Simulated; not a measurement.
An input:

```yaml
crystal:
  lattice:
    - [-2.859161879, 2.8610491231, 1.1896402039]
    - [2.8610491231, -2.859161879, 1.1896402039]
    - [1.4986455241, 1.4986455241, -1.1861837128]
  atoms:
    - { symbol: Fe, position: [7.07815e-05, 0.9999292185, 0.0], spin: 0.905 }
    - { symbol: Fe, position: [0.7499292185, 0.2500707815, 0.5], spin: -0.905 }
hamiltonian:
  xc: pbesol
  pseudopotentials:
    kind: paw
    paw:
      Fe: "pseudopotentials/Fe.paw"
basis:
  ecutwfc: 420
  fft_grid_basis: typed
kpoints:
  mp_grid: { grid: [25, 25, 24], shift: [0, 0, 0] }
magnetization:
  spin_polarized: true
scf:
  occupations: { method: fermi_dirac, width: 0.05 }
output:
  write_density: true
  write_potential: true
  elf: true
  volumetric_format: npy
```

Output

```
Warning: the record states the generating functional pbe (its physics header spells it `PBE`), which answers neither for hamiltonian.xc's functional nor for the pbesol family's — results may be inconsistent (PPs are generated against a specific XC)
Engine: dft, aarch64-unknown-linux-gnu
Pseudopotentials: kind: paw
Pseudopotential: Fe, paw, valence charge 16, recommended cutoff 420 eV (normal) 
Functional definition: PBEsol
  exchange = pbesol_x
  correlation = pbesol_c
Crystal: 2 atoms, lattice volume = 20.409 Å³
Basis set: ecut = 420 eV, 373 PW (Γ)
Bands: 21, of which v1, the nominal top of the filled ones, is band 16 counted from 1 (15 counted from 0)
Symmetry: 2 space group operations
Space group: C2 (ITA 5), of the structure as read, at distance tolerance 2.7e-5 Å
Magnetic group: BNS 15.88 (UNI 95), of the structure as read, at distance tolerance 2.7e-5 Å
k-points: 3913 of 15000 (time reversal used)
Non-local potential: Fe, projectors of the file, l = 0: 3, l = 1: 2, l = 2: 3, l = 3: 1
PAW form: soft (Blöchl's): semilocal exchange-correlation on the pseudo side does not see the compensation charge
PAW frozen core: Fe, regenerated for the run's functional, and the local potential with it (the file was generated under x = pbe(κ = 0.804, μ = 0.2195149727645171), c = pbe(β = 0.06672455060314922))
PAW one-centre angular grid: Fe, 590 points (default); XC on 64 Gauss nodes
Initial density: superposition of atomic densities (chi_scale 0.1, normalization cell)
Starting moments: Σ|m| = 1.81 μB on 2 of 2 sites
Starting magnetic order: antiferromagnet; an inversion exchanges its spin sublattices: spin-degenerate at every k-point
Initial wavefunctions: pseudopotential atomic-orbital guess
Functional: x = pbesol(κ = 0.804, μ = 0.12345679012345678), c = pbesol(β = 0.046)
SCF iter   1: F=—  HF=-8897.830810 eV  |F-HF|=—  |Δ(HF+E_count)|=         —  Δρ=1.01e-1 (↑1.01e-1 ↓1.01e-1)  dr2=4.55e0  dr2_m=2.38e-1  M=-0.000 μB ∫|m|=1.151 μB  β_m=0.30  ethr=3.10e-3  ⟨swp⟩=4.8  Hψ=632532  notcnv=0
Mixer restart at iter 1: flushing history
SCF iter   2: F=—  HF=-8896.088791 eV  |F-HF|=—  |Δ(HF+E_count)|=    1.74e0  Δρ=3.75e-2 (↑3.75e-2 ↓3.75e-2)  dr2=6.43e-1  dr2_m=5.09e-2  M=-0.000 μB ∫|m|=1.590 μB  β_m=0.36  ethr=3.10e-3  ⟨swp⟩=3.3  Hψ=361246  notcnv=0  defer=34
SCF iter   3: F=—  HF=-8896.514014 eV  |F-HF|=—  |Δ(HF+E_count)|=   4.25e-1  Δρ=2.32e-2 (↑2.32e-2 ↓2.32e-2)  dr2=1.45e-2  dr2_m=9.10e-2  M=-0.000 μB ∫|m|=1.840 μB  β_m=0.62  ethr=2.01e-3  ⟨swp⟩=2.0  Hψ=257006  notcnv=0  defer=34
SCF iter   4: F=—  HF=-8897.174339 eV  |F-HF|=—  |Δ(HF+E_count)|=   6.60e-1  Δρ=1.60e-2 (↑1.60e-2 ↓1.60e-2)  dr2=4.74e-2  dr2_m=3.06e-2  M=-0.000 μB ∫|m|=1.891 μB  β_m=0.81  ethr=4.53e-5  ⟨swp⟩=3.0  Hψ=374696  notcnv=0  defer=22
SCF iter   5: F=—  HF=-8897.321784 eV  |F-HF|=—  |Δ(HF+E_count)|=   1.47e-1  Δρ=1.56e-3 (↑1.56e-3 ↓1.47e-3)  dr2=2.29e-4  dr2_m=3.39e-4  M=0.000 μB ∫|m|=1.863 μB  β_m=0.82  ethr=4.53e-5  ⟨swp⟩=3.0  Hψ=360494  notcnv=0  defer=10
SCF iter   6: F=—  HF=-8897.323211 eV  |F-HF|=—  |Δ(HF+E_count)|=   1.43e-3  Δρ=9.29e-4 (↑9.29e-4 ↓8.84e-4)  dr2=5.17e-4  dr2_m=2.80e-6  M=-0.000 μB ∫|m|=1.867 μB  β_m=0.75  ethr=7.15e-7  ⟨swp⟩=2.0  Hψ=356204  notcnv=0
SCF iter   7: F=—  HF=-8897.323096 eV  |F-HF|=—  |Δ(HF+E_count)|=   1.16e-4  Δρ=8.81e-4 (↑8.17e-4 ↓8.81e-4)  dr2=6.04e-4  dr2_m=1.77e-6  M=0.001 μB ∫|m|=1.871 μB  β_m=0.53  ethr=7.15e-7  ⟨swp⟩=2.1  Hψ=238009  notcnv=0
SCF iter   8: F=—  HF=-8897.323031 eV  |F-HF|=—  |Δ(HF+E_count)|=   6.46e-5  Δρ=3.18e-4 (↑2.74e-4 ↓3.18e-4)  dr2=7.08e-5  dr2_m=1.07e-6  M=-0.000 μB ∫|m|=1.872 μB  β_m=0.44  ethr=7.15e-7  ⟨swp⟩=2.0  Hψ=225309  notcnv=0
SCF iter   9: F=—  HF=-8897.323062 eV  |F-HF|=—  |Δ(HF+E_count)|=   3.07e-5  Δρ=9.74e-5 (↑7.24e-5 ↓9.74e-5)  dr2=1.89e-6  dr2_m=8.07e-7  M=-0.000 μB ∫|m|=1.873 μB  β_m=0.64  ethr=2.21e-7  ⟨swp⟩=2.2  Hψ=207368  notcnv=0
SCF iter  10: F=—  HF=-8897.323092 eV  |F-HF|=—  |Δ(HF+E_count)|=   3.06e-5  Δρ=7.48e-5 (↑7.48e-5 ↓6.58e-5)  dr2=7.88e-8  dr2_m=9.06e-7  M=0.000 μB ∫|m|=1.874 μB  β_m=0.82  ethr=5.92e-9  ⟨swp⟩=2.0  Hψ=277480  notcnv=0
SCF iter  11: F=—  HF=-8897.323093 eV  |F-HF|=—  |Δ(HF+E_count)|=   9.30e-7  Δρ=2.62e-5 (↑2.62e-5 ↓2.35e-5)  dr2=2.51e-7  dr2_m=1.20e-8  M=0.000 μB ∫|m|=1.875 μB  β_m=0.74  ethr=2.46e-10  ⟨swp⟩=2.4  Hψ=301334  notcnv=0
SCF iter  12: F=—  HF=-8897.323093 eV  |F-HF|=—  |Δ(HF+E_count)|=   7.72e-8  Δρ=6.09e-6 (↑6.09e-6 ↓5.80e-6)  dr2=1.42e-8  dr2_m=1.81e-9  M=0.000 μB ∫|m|=1.875 μB  β_m=0.84  ethr=2.46e-10  ⟨swp⟩=2.0  Hψ=288654  notcnv=0
SCF iter  13: F=-8897.323093 eV  HF=-8897.323093 eV  |F-HF|=5.32e-8  |Δ(HF+E_count)|=   4.38e-9  Δρ=7.97e-6 (↑6.90e-6 ↓7.97e-6)  dr2=5.49e-8  dr2_m=2.06e-10  M=0.000 μB ∫|m|=1.875 μB  ethr=4.43e-11  ⟨swp⟩=1.1  Hψ=418126  notcnv=0
SCF 1 converged in 13 iterations: F = -8897.323093 eV  dr2 = 5.49e-8
SCF converged after 13 iterations
Magnetization: 0.0000 μB (16.0000 up, 16.0000 down)
Absolute magnetization: 1.8752 μB (∫|ρ↑−ρ↓|, with the PAW one-centre terms)
Spin contamination: 0.6095 ħ² per cell (⟨S²⟩ above its minimum at these occupations)
Per-site moments (μB) at R_I (Å): [(0.9046107168820975, 0.9732850059546477), (-0.9046046941808783, 0.9732850059546477)]
Free energy (F): -8897.323093 eV
Harris-Foulkes:  -8897.323093 eV  (|F-HF|=5.32e-8)
Internal energy: -8897.298904 eV  (E = F + TS)
E sigma→0 (E₀):  -8897.310999 eV
Entropy (-TS):   -0.024189 eV (-12.094 meV/atom)
Fermi energy:    20.938310 eV
--- Per-component energies (eV) ---
  E_band       = -353.782294
  E_kinetic    = 711.002841
  E_local      = -3868.742572  (includes V_loc(G=0)·N_el)
  E_nonlocal   = 431.609886
  E_hartree    = 1634.303994
  E_xc         = -237.515207
  E_vxc        = -307.242960  (∫ρ·V_xc dr)
  E_paw        = -2665.695126  (= ΣΔE_a)
  E_vpaw       = -589.021198  (= ΣTr[D̂ρ^β])
  E_aug_tail   = 0.001880  (compensation charges beyond the density's cutoff)
  E_ewald      = -4902.623003
  E_core_change = 0.358403  (= ΣΔE_core)
  E_smearing   = -0.024189  (= −TS)
  E_closure    = 0.000000  (closes the sum)
  Σ components = -8897.323093   (vs F -8897.323093, Δ=0.00e0)
--- Band table (eV; the first three rows and the last of 7826) ---
  k-point 0 ↑: bands = ["-66.4135", "-65.3648", "-32.7592", "-32.3009", "-32.2491", "-31.4444", "-31.3577", "-31.2520", "11.8429", "15.9633", "18.6205", "19.0485", "19.3317", "19.9161", "20.0047", "20.1136", "20.4311", "20.6256", "21.7920", "22.1097", "28.8835"]
  k-point 1 ↑: bands = ["-66.4121", "-65.3635", "-32.7567", "-32.3027", "-32.2573", "-31.4446", "-31.3664", "-31.2538", "11.9091", "16.0142", "18.6108", "19.0213", "19.3653", "19.8396", "19.9856", "20.1470", "20.4392", "20.4432", "21.7907", "22.4013", "28.8854"]
  k-point 2 ↑: bands = ["-66.4079", "-65.3595", "-32.7495", "-32.3082", "-32.2814", "-31.4451", "-31.3917", "-31.2589", "12.1059", "16.1628", "18.5711", "18.9449", "19.4623", "19.5879", "19.9508", "20.1317", "20.2662", "20.4656", "21.7866", "23.0355", "28.8924"]
  k-point 3912 ↓: bands = ["-66.3296", "-65.2857", "-32.7522", "-32.6528", "-32.4042", "-31.8036", "-31.4331", "-31.3596", "15.8357", "15.9085", "17.4115", "17.7345", "20.0019", "21.3133", "21.6415", "21.8711", "21.9053", "22.1869", "22.4207", "22.5295", "30.4167"]
```

The run behind this (2 atoms in its input) took 4.5 min of wall time on 2 threads of Arm Neoverse V2. The host was shared, and the program was a development build.
